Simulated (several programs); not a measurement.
**Many methods on one cell: CdBrI (Janus 1T monolayer)**

A free-standing Janus 1T monolayer of CdBrI, relaxed with r2SCAN in the unnamed code, was computed with several methods. In-plane lattice: a = 4.164 Å, b = 4.164 Å, γ = 120.0°; thickness between the outer nuclei 3.26 Å. Cd is surrounded by 3 Br at 2.83 Å and 3 I at 2.98 Å; Br is surrounded by 3 Cd at 2.83 Å; I is surrounded by 3 Cd at 2.98 Å. The calculation is spin-unpolarised, and the structure need not be a phase that has been made.

```
Cd Br I
1.0
     4.16432    0.00000    0.00000
    -2.08216    3.60641    0.00000
     0.00000    0.00000   30.30531
Cd Br I
1 1 1
Direct
  0.00000 0.00000 0.29981
  0.33333 0.66667 0.34935
  0.66667 0.33333 0.24177
```
Periodic in the plane only; c spans the vacuum.

Gaps and times are for a single point on this cell. Times are rough, from shared hosts (Arm Neoverse V1; Arm Neoverse V2), and each method has its own mesh and cell size. PM6 (MOPAC), PM7 (MOPAC), GFN1-xTB (tblite), GFN2-xTB (tblite) treat a cluster of cells at its zone centre, which samples few k points: where these miss a band edge, the gap comes out too large for that reason alone. Gaps from k meshes are read at a limited set of points (mesh, symmetry points, PBE's band edges), so each method's own least gap may be somewhat smaller. xTB and the PM methods were fitted mostly to molecules, and can miss a solid's gap by electronvolts. Minimal bases can be far off for gaps. Times of the plane-wave rungs are withheld (a dash), since they come from other jobs, hosts and meshes; the meshes of hybrids and Hartree-Fock don't converge their gaps to the digits shown. GLLB-SC's gap includes the derivative discontinuity. d marks a direct gap, i an indirect one (no mark: not told apart), a dash a value that wasn't computed or didn't pass its checks.

```tsv
method	kind	gap (eV)	atoms computed	processor time
PM6 (MOPAC)	semi-empirical	4.74	cluster	–
GFN1-xTB (tblite)	tight binding	3.51	cluster	–
GFN2-xTB (tblite)	tight binding	4.42	cluster	–
PM7 (MOPAC)	semi-empirical	6.78	cluster	–
light PBE (260 eV, its own mesh)	light plane-wave	2.61 d	3	5.8 s
PBE/single zeta (GPAW)	small basis	2.81 d	3	–
LDA	semilocal	2.37 d	3	–
PBE	semilocal	2.60 d	3	–
r2SCAN	semilocal	3.14 i	3	–
GLLB-SC (GPAW)	model potential	4.09	3	–
PBE+SOC	semilocal	2.27 d	3	–
PBE0	hybrid	4.30 d	3	–
HSE06	hybrid	3.62 d	3	–
LC-ωPBE	hybrid	8.44 d	3	–
r2SCANh	hybrid	3.76 d	3	–
```

Against HSE06 (3.62 eV) the nearest gap at the points sampled is that of GFN1-xTB (tblite) (-0.10 eV) and the farthest that of LC-ωPBE (+4.83 eV). HSE06 is only a yardstick of convenience, and nearness to it can be luck.

Only the rows marked +SOC include spin-orbit coupling.
